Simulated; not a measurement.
Three rocksalt compounds, relaxed with r2SCAN in a plane-wave code. (Simulation; spin polarisation is off.)

```json
{"compound": "LaSb", "a (Å)": "6.563"}
{"compound": "YSb", "a (Å)": "6.210"}
{"compound": "BaS", "a (Å)": "6.424"}
```

**What is the misfit strain of a coherent LaSb film on BaS?** ε∥ = (a_sub − a_film)/a_film = (6.424 − 6.563)/6.563 = -2.12 %: the film is in compression in the plane. At this size it stays coherent only while very thin.

**By Vegard's law, which share x of YSb in (LaSb)₁₋ₓ(YSb)ₓ matches the substrate?** (1 − x) × 6.563 + x × 6.210 = 6.424 gives x = (6.424 − 6.563)/(6.210 − 6.563) = 0.394.

Cost: 13 timed runs behind this took 0.78 to 7.8 s of wall time each (median 2.1 s), on 2 to 4 threads of Arm Neoverse V2 or Intel Xeon 6975P-C (Granite Rapids), where recorded. Some shared hosts; development build.
